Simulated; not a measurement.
**Li2MnP2, single run**

Run with:

```bash
dft run input.yaml --threads 1 --pin off --max-ram 2560MiB --backend cpu --events-out ev --progress --plain --runs-dir out
```

The input file (plane waves):

```yaml
crystal:
  lattice:
    - [4.192415, -0.043613, -0.12904]
    - [-0.043613, 4.013293, -0.159991]
    - [-0.185989, -0.230599, 5.870882]
  atoms:
    - { symbol: Mn, position: [0.512161, 0.469365, 0.039504], spin: -4.0 }
    - { symbol: P, position: [0.959748, 0.461526, 0.767051], spin: 0.5 }
    - { symbol: P, position: [0.493132, 0.001679, 0.251653], spin: 0.3 }
    - { symbol: Li, position: [0.014254, 0.935236, 0.50991] }
    - { symbol: Li, position: [0.480767, 0.507421, 0.478134] }
kpoints:
  mp_grid: { grid: [4, 5, 3], shift: [0.0, 0.5, 0.5] }
magnetization:
  spin_polarized: true
scf:
  occupations: { method: fermi_dirac }
  mixing: { algorithm: anderson, beta: 0.3, ndim: 4 }
hamiltonian:
  pseudopotentials: { kind: paw }
  xc: pbesol
  hubbard:
    projectors: all-electron-ortho-atomic
    sites: [{ species: Mn, l: d, u_eff: 4.22 }]
basis:
  ecutwfc: 420
output:
  forces: true
  stress: true
  eigenvalues: true
  write_density: true
  write_potential: true
  elf: true
  volumetric_format: npy
```

Origin of the cell: a cell with a point defect, so it need not be a known compound.

The smearing width isn't typed, so it takes its default of 0.1 eV.

Output (shortened):

```
SCF iter   1: F=—  HF=-5753.647305 eV  Δρ=4.17e-2  dr2=3.50e0  dr2_m=3.81e-1  M=-3.707 μB ∫|m|=5.067 μB
SCF iter   2: F=—  HF=-5753.341896 eV  Δρ=1.21e-2  dr2=1.34e0  dr2_m=1.89e-2  M=-3.606 μB ∫|m|=5.367 μB  defer=9  κ⁻¹=1.0e0(r=1)
SCF iter   3: F=—  HF=-5753.329021 eV  Δρ=7.79e-3  dr2=6.71e-1  dr2_m=3.65e-3  M=-3.460 μB ∫|m|=5.551 μB  defer=9  κ⁻¹=2.8e-2(r=2)
SCF iter   4: F=—  HF=-5753.279626 eV  Δρ=3.91e-3  dr2=1.45e-1  dr2_m=2.33e-3  M=-3.321 μB ∫|m|=5.689 μB  defer=48  κ⁻¹=9.7e-4(r=3)
SCF iter   5: F=—  HF=-5753.289575 eV  Δρ=2.32e-3  dr2=1.53e-2  dr2_m=1.53e-3  M=-3.315 μB ∫|m|=5.699 μB  defer=84  κ⁻¹=1.1e-3(r=3)
SCF iter   6: F=—  HF=-5753.312741 eV  Δρ=1.73e-3  dr2=9.02e-3  dr2_m=4.66e-4  M=-3.269 μB ∫|m|=5.762 μB  defer=84  κ⁻¹=1.5e-3(r=3)
SCF iter   7: F=—  HF=-5753.323463 eV  Δρ=7.19e-4  dr2=1.75e-3  dr2_m=9.65e-5  M=-3.258 μB ∫|m|=5.787 μB  defer=84  κ⁻¹=4.0e-3(r=3)
SCF iter   8: F=—  HF=-5753.328578 eV  Δρ=5.53e-4  dr2=8.47e-4  dr2_m=4.84e-5  M=-3.246 μB ∫|m|=5.803 μB  defer=84
SCF iter   9: F=—  HF=-5753.330876 eV  Δρ=3.44e-4  dr2=3.79e-4  dr2_m=1.49e-5  M=-3.235 μB ∫|m|=5.818 μB  defer=84  κ⁻¹=1.0e0(r=1)
SCF iter  10: F=—  HF=-5753.333268 eV  Δρ=1.54e-4  dr2=1.30e-4  dr2_m=1.40e-6  M=-3.220 μB ∫|m|=5.838 μB  defer=84  κ⁻¹=3.4e-3(r=2)
SCF iter  11: F=—  HF=-5753.333548 eV  Δρ=8.64e-5  dr2=4.46e-5  dr2_m=1.18e-6  M=-3.221 μB ∫|m|=5.840 μB  defer=84  κ⁻¹=1.4e-3(r=3)
SCF iter  12: F=—  HF=-5753.333576 eV  Δρ=5.58e-5  dr2=2.79e-5  dr2_m=2.82e-7  M=-3.222 μB ∫|m|=5.840 μB  defer=84  κ⁻¹=3.6e-3(r=3)
SCF iter  13: F=—  HF=-5753.333581 eV  Δρ=3.79e-5  dr2=1.10e-5  dr2_m=2.53e-7  M=-3.223 μB ∫|m|=5.839 μB  defer=84  κ⁻¹=5.8e-3(r=3)
SCF iter  14: F=—  HF=-5753.333580 eV  Δρ=1.91e-5  dr2=3.45e-6  dr2_m=4.60e-8  M=-3.224 μB ∫|m|=5.838 μB  defer=84  κ⁻¹=4.7e-3(r=3)
SCF iter  15: F=—  HF=-5753.333582 eV  Δρ=1.46e-5  dr2=1.46e-6  dr2_m=3.15e-8  M=-3.224 μB ∫|m|=5.838 μB  defer=84  κ⁻¹=5.4e-3(r=3)
SCF iter  16: F=—  HF=-5753.333583 eV  Δρ=7.56e-6  dr2=2.80e-7  dr2_m=7.72e-9  M=-3.223 μB ∫|m|=5.838 μB  defer=84  κ⁻¹=8.8e-4(r=3)
SCF iter  17: F=—  HF=-5753.333583 eV  Δρ=5.72e-6  dr2=1.61e-7  dr2_m=1.63e-9  M=-3.223 μB ∫|m|=5.838 μB  κ⁻¹=4.3e-3(r=3)
SCF iter  18: F=-5753.333583 eV  HF=-5753.333583 eV  Δρ=2.97e-6  dr2=2.89e-8  dr2_m=1.75e-9  M=-3.223 μB ∫|m|=5.838 μB
SCF 1 converged in 18 iterations: F = -5753.333583 eV  dr2 = 2.89e-8
this state was not tested for a lower state beside it, because the mixer in use, unlike msr1, does not test its closes by its own steps (another_mixer; see scf.mixing.algorithm and scf.lower_state_search)
SCF converged after 18 iterations
Magnetization: -3.2234 μB (13.8883 up, 17.1117 down)
Absolute magnetization: 5.8385 μB (∫|ρ↑−ρ↓|, with the PAW one-centre terms)
Spin contamination: 1.2810 ħ² per cell (⟨S²⟩ above its minimum at these occupations)
Per-site moments (μB) at R_I (Å): [(-4.036310, 0.964346), (0.449462, 1.040740), (0.298228, 0.964346), (0.038091, 1.040740), (0.004927, 0.966454)]
Free energy (F): -5753.333583 eV
Harris-Foulkes:  -5753.333583 eV  (|F-HF|=8.11e-9)
Internal energy: -5753.260735 eV  (E = F + TS)
E sigma→0 (E₀):  -5753.297159 eV
Entropy (-TS):   -0.072849 eV (-14.570 meV/atom)
Fermi energy:    3.988732 eV
--- Per-component energies (eV) ---
  E_band       = -577.295961
  E_kinetic    = 477.571701
  E_local      = -3488.483404  (includes V_loc(G=0)·N_el)
  E_nonlocal   = 252.672289
  E_hartree    = 1409.050922
  E_xc         = -250.833800
  E_vxc        = -287.022052  (∫ρ·V_xc dr)
  E_hubbard    = 1.043343  (on-site DFT+U / exact-exchange correction)
  E_vhub       = -9.082378  (the Hubbard potential's part of the band-sum identity)
  E_paw        = -2421.523852  (= ΣΔE_a)
  E_vpaw       = -341.050663  (= ΣTr[D̂ρ^β])
  E_aug_tail   = 0.000020  (compensation charges beyond the density's cutoff)
  E_ewald      = -1733.019795
  E_core_change = 0.261842  (= ΣΔE_core)
  E_smearing   = -0.072849  (= −TS)
  Σ components = -5753.333583   (vs F -5753.333583, Δ=0.00e0)
--- Forces (eV/Å), atoms counted from 1 ---
  atom   1  Mn    -0.103920     0.292234    -1.723962
  atom   2  P      0.326003     0.105022     0.607557
  atom   3  P     -0.056530    -0.664701     0.292810
  atom   4  Li    -0.121451     0.276223    -0.121723
  atom   5  Li    -0.044088    -0.008775     0.945361
  max |Σ_I F_I| component: 4.37e-5 eV/Å
--- Stress (GPa, compression-positive) ---
       -4.977438      -0.492261      -0.192708
       -0.492261       1.256128       0.523740
       -0.192709       0.523740      -1.061073
  P = ⅓ Tr σ = -1.5941 GPa (-15.941 kbar)
Occupation matrices written to <dir>
```

Caveats: one start, so the magnetic state may not be the lowest; the k mesh is coarse if the cell is a metal.

It ran for 15 s on 1 thread of Intel(R) Xeon(R) 6975P-C (Granite Rapids) (shared host), peak memory 0.46 GiB, from the program's own first density.
